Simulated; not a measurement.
CsCmS₂ in the NaFeO2-type structure

Method: PBEsol, scalar-relativistic; collinear spin; PAW, 420 eV, 6×6×6 k-mesh, Gaussian smearing of 0.05 eV. The datasets are the program's generated set soft_2.

```cif
data_structure
_symmetry_space_group_name_H-M 'R-3m:H'
_symmetry_Int_Tables_number 166
_cell_length_a 4.1099
_cell_length_b 4.1099
_cell_length_c 23.7953
_cell_angle_alpha 90.000
_cell_angle_beta 90.000
_cell_angle_gamma 120.000
_cell_volume 348.08
loop_
_atom_site_label
_atom_site_type_symbol
_atom_site_symmetry_multiplicity
_atom_site_Wyckoff_symbol
_atom_site_fract_x
_atom_site_fract_y
_atom_site_fract_z
_atom_site_occupancy
Cs1 Cs 3 b 0.66667 0.33333 0.83333 1
Cm1 Cm 3 a 0.00000 0.00000 0.00000 1
S1 S 6 c 0.33333 0.66667 0.93832 1
```

The cell came from substitution into a structure type; whether the compound takes it is for experiment to say.

Magnetic state: ferromagnetic, site spin moments Cm 6.60 μB.

Q: Which orbitals make up the states within about 0.6 eV of each band edge?

A: Valence edge: S 3p 67 %, Cm 5f 27 %. Conduction edge: Cm 5f 88 %, Cm 6d 9 %. Shares are among the projected shells; the gap is 1.13 eV.

Density of states (tetrahedra, averaged over 0.3 eV; states/eV per cell of 4 atoms; energy in eV from the Fermi level; projections on Löwdin-orthogonalised atomic orbitals, summed over sites):

```csv
E,total,S 3p,Cm 5f up,Cm 5f down,Cm 6d up,Cm 6d down
-4.90,0.0,0.0,0.0,0.0,0.0,0.0
-4.60,0.1,0.1,0.0,0.0,0.0,0.0
-4.30,1.6,1.0,0.1,0.0,0.2,0.0
-4.00,3.2,2.0,0.2,0.0,0.2,0.2
-3.70,1.7,1.2,0.0,0.0,0.0,0.2
-3.40,2.9,1.6,0.7,0.0,0.4,0.0
-3.10,13.6,6.8,4.8,0.0,1.0,0.4
-2.80,6.8,4.0,1.5,0.0,0.2,0.8
-2.50,15.1,2.9,11.2,0.1,0.2,0.3
-2.20,6.6,3.5,2.2,0.2,0.3,0.2
-1.90,5.2,3.9,0.5,0.4,0.1,0.1
-1.60,2.1,1.2,0.7,0.0,0.1,0.0
-1.30,2.6,1.6,0.8,0.0,0.1,0.0
-1.00,1.4,0.9,0.4,0.0,0.0,0.0
-0.70,0.3,0.2,0.1,0.0,0.0,0.0
-0.40,0.0,0.0,0.0,0.0,0.0,0.0
-0.10,0.0,0.0,0.0,0.0,0.0,0.0
0.20,0.0,0.0,0.0,0.0,0.0,0.0
0.50,0.0,0.0,0.0,0.0,0.0,0.0
0.80,0.3,0.0,0.0,0.1,0.1,0.0
1.10,13.7,0.1,0.0,12.1,0.3,0.6
1.40,8.7,0.3,0.0,7.3,0.4,0.3
1.70,3.1,0.3,0.0,1.7,0.6,0.1
2.00,1.7,0.1,0.0,0.2,0.6,0.2
2.30,1.8,0.1,0.0,0.2,0.4,0.3
2.60,2.4,0.2,0.0,0.1,0.6,0.3
2.90,2.6,0.2,0.0,0.1,0.6,0.4
3.20,3.1,0.3,0.0,0.1,0.8,0.5
3.50,3.2,0.2,0.0,0.1,0.7,0.5
3.80,3.9,0.3,0.0,0.1,1.2,0.6
4.10,3.8,0.2,0.0,0.1,1.0,0.7
4.40,3.8,0.3,0.0,0.1,0.4,0.8
4.70,5.3,0.4,0.0,0.0,0.7,0.9
5.00,4.8,0.4,0.0,0.0,0.7,0.5
```

Formal charges Cs⁺, Cm³⁺, S²⁻ leave Cm³⁺ with an open 5f⁷ shell. A part-filled shell gives a gap only if something splits it: here on each such atom exchange fills one spin channel and leaves the other empty, so the half-filled shell acts almost as a closed one, and the gap is 1.13 eV.

Without a U the empty f levels lie too low, so this edge is partly the functional's doing; with a U it could pass to the Cm d band and the gap widen.

Hund's first rule gives Cm³⁺ with 7 f electrons 7 unpaired spins, a spin moment of 7 μB; the run has 6.60 μB on Cm (atomic spheres) and 7.19 f electrons on orthogonalised orbitals. The moment is close to the ion's, so in this run the shell is localised and nearly fully polarised.

Semilocal functionals without a U place occupied f levels too high and empty ones too low, so gaps that touch them come out too small. Spin–orbit coupling, which matters for such heavy elements, is left out. The run wasn't fully tested for a lower electronic state. Site moments are of spin, integrated over atomic spheres. No antiparallel order was tried.

Cost: the run behind this (4 atoms in its input, 3 SCF iterations) took 9.9 s of wall time on 4 threads (processor not recorded). The command was `dft run input.yaml --threads 4 --pin off --max-ram 4096MiB --backend cpu --events-out ev --progress --plain --runs-dir out`. The program was a development build.
